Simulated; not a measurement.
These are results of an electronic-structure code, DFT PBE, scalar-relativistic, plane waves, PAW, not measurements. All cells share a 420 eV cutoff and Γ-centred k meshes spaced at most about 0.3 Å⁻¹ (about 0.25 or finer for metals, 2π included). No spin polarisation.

All energies are static (0 K, no zero-point motion).

Two forms of HfSi2B4 were relaxed alike.

1.

```cif
data_structure
_symmetry_space_group_name_H-M 'Pmmm'
_symmetry_Int_Tables_number 47
_cell_length_a 3.1797
_cell_length_b 4.6024
_cell_length_c 5.2671
_cell_angle_alpha 90.000
_cell_angle_beta 90.000
_cell_angle_gamma 90.000
_cell_volume 77.08
loop_
_atom_site_label
_atom_site_type_symbol
_atom_site_symmetry_multiplicity
_atom_site_Wyckoff_symbol
_atom_site_fract_x
_atom_site_fract_y
_atom_site_fract_z
_atom_site_occupancy
Hf1 Hf 1 b 0.50000 0.00000 0.00000 1
Si1 Si 2 t 0.50000 0.50000 0.75098 1
B1 B 4 u 0.00000 0.80846 0.66741 1
```

2.

```cif
data_structure
_symmetry_space_group_name_H-M 'Cm'
_symmetry_Int_Tables_number 8
_cell_length_a 6.4105
_cell_length_b 4.9190
_cell_length_c 6.1009
_cell_angle_alpha 90.000
_cell_angle_beta 116.111
_cell_angle_gamma 90.000
_cell_volume 172.75
loop_
_atom_site_label
_atom_site_type_symbol
_atom_site_symmetry_multiplicity
_atom_site_Wyckoff_symbol
_atom_site_fract_x
_atom_site_fract_y
_atom_site_fract_z
_atom_site_occupancy
Hf1 Hf 2 a 0.28382 0.50000 0.57372 1
Si1 Si 4 b 0.06008 0.73721 0.07491 1
B1 B 2 a 0.13902 0.00000 0.34775 1
B2 B 4 b 0.21274 0.81010 0.85733 1
B3 B 2 a 0.17376 0.00000 0.61856 1
```

**Question.** Which is lower in energy, and by how much?

**Answer.** Cell 2 is lower, by 9 meV/atom. Cell 1 has space group Pmmm (No. 47), 11.0 Å³/atom and no gap on its mesh; cell 2 has space group Cm (No. 8), 12.3 Å³/atom and no gap. Counting B atoms around Hf and Si (those within 1.25 times the shortest such distance or 1.15 times the sum of covalent radii, 1.27 where that leaves under three), cell 1 has Hf 8, Si 4 and cell 2 has Hf 9, Si 3. Cell 1 holds B–B units of three or more atoms (shortest 1.76 Å); cell 2 holds Si–Si pairs (shortest 2.33 Å) and B–B units of three or more atoms (shortest 1.57 Å). The lower one is the more open, so pressure narrows the difference. Even the lower one lies +0.07 eV/atom against the reference forms of the elements (uncorrected), so neither is stable at this level. In cell 1, Hf has 8 B at 2.52 Å, 4 Si at 2.65 Å and 2 Hf at 3.18 Å; around Si lie 4 B at 2.18 Å, 2 Si at 2.62–2.64 Å and 2 Hf at 2.65 Å; B has 2 B at 1.76 Å, 2 Si at 2.18 Å, 1 B at 2.49 Å and 2 Hf at 2.52 Å. In cell 2, around Hf lie 9 B at 2.39–2.77 Å, 4 Si at 2.97–3.06 Å and 1 B at 3.14 Å; around Si lie 3 B at 1.99–2.04 Å, 1 Si at 2.33 Å, 1 Si at 2.59 Å, 3 B at 2.92–3.03 Å and 2 Hf at 2.97–3.06 Å; B on a site of symmetry m is surrounded by 1 B at 1.57 Å, 2 Si at 1.99 Å, 2 Hf at 2.77 Å, 2 B at 3.08 Å and 1 Hf at 3.14 Å; 2 more sites not described. Both come from invented guesses. The lowest form computed isn't among them: it has space group P2/m (No. 10), 11.1 Å³/atom and lies 33 meV/atom below the best shown.

For metals, differences of a few meV/atom aren't resolved. These runs have no spin–orbit coupling, which can matter for Hf. Cells relaxed within their symmetry can be saddle points. Some candidate types were left out of the draw beforehand, so a known form may be missing.
